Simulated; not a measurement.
Computed with an electronic-structure code, DFT PBE, scalar-relativistic, plane waves, PAW. Settings: cutoff 420 eV, Γ-centred meshes spaced at most about 0.3 Å⁻¹, and about 0.25 Å⁻¹ or finer for metals (2π included), Gaussian smearing. No spin polarisation.

Each guess is relaxed in cell and atoms at zero pressure, on a coarse mesh first where it starts far from rest and then on a converged one. The steps can't lower the symmetry of the start, but it can rise. Energies are static (0 K, no zero-point motion).

Two unrelaxed guesses for Si3Ge2Pt:

A.

```xyz
12
Lattice="3.2565 0.0000 0.0000 -1.6283 2.8202 0.0000 0.0000 0.0000 18.7346" Properties=species:S:1:pos:R:3 pbc="T T T"
Si    0.0000    1.8802    2.5254
Si    1.6283    0.9401   11.8927
Si    0.0000    1.8802    6.8419
Si    1.6283    0.9401   16.2092
Si    0.0000    0.0000    0.0000
Si    0.0000    0.0000    9.3673
Ge    0.0000    1.8802   10.7244
Ge    1.6283    0.9401    1.3571
Ge    0.0000    1.8802   17.3775
Ge    1.6283    0.9401    8.0102
Pt    0.0000    0.0000    4.6836
Pt    0.0000    0.0000   14.0509
```

B.

```xyz
6
Lattice="5.2920 0.0000 0.0000 -2.6460 4.5830 0.0000 0.0000 0.0000 4.1231" Properties=species:S:1:pos:R:3 pbc="T T T"
Si    2.6460    0.0000    2.0615
Si   -1.3230    2.2915    2.0615
Si    1.3230    2.2915    2.0615
Ge    0.0000    3.0554    0.0000
Ge    2.6460    1.5277    0.0000
Pt    0.0000    0.0000    0.0000
```

Question: Where do they end, and which end is lower?

Answer: A ends lower, by 0.41 eV/atom. A: P6_3/mmc at 14.3 Å³/atom → P6_3/mmc at 17.4 Å³/atom; B: P6/mmm at 16.7 Å³/atom → P6/mmm at 18.3 Å³/atom. The shortest distance is 2.50 Å (Si–Pt) in the end of A and 2.39 Å (Si–Si) in the end of B. The end of B holds Si–Si nets (shortest 2.39 Å); in the end of A the shortest Si–Si distance is 2.76 Å, near bonding range too. End of A. Conventional cell: a = 3.610 Å, c = 18.529 Å. Si on a site of symmetry 3m is surrounded by 3 Pt at 2.50 Å, 3 Ge at 2.72 Å and 1 Si at 2.76 Å; around Ge lie 6 Si at 2.57–2.72 Å; Pt has 6 Si at 2.50 Å; 1 more site not described. End of B. Conventional cell: a = 4.776 Å, c = 5.571 Å. Si is surrounded by 4 Si at 2.39 Å and 4 Ge at 3.11 Å; around Ge lie 3 Ge at 2.76 Å, 3 Pt at 2.76 Å and 6 Si at 3.11 Å; around Pt lie 6 Ge at 2.76 Å.

Cells without such a test can be saddle points. Shaken at random and relaxed again, the end of A came back. Even the lowest of the cells shown lies +0.08 eV/atom against the elements. Spin–orbit coupling, which can matter for Pt, is left out. Some candidate types were left out of the draw beforehand, so a known form may be missing.
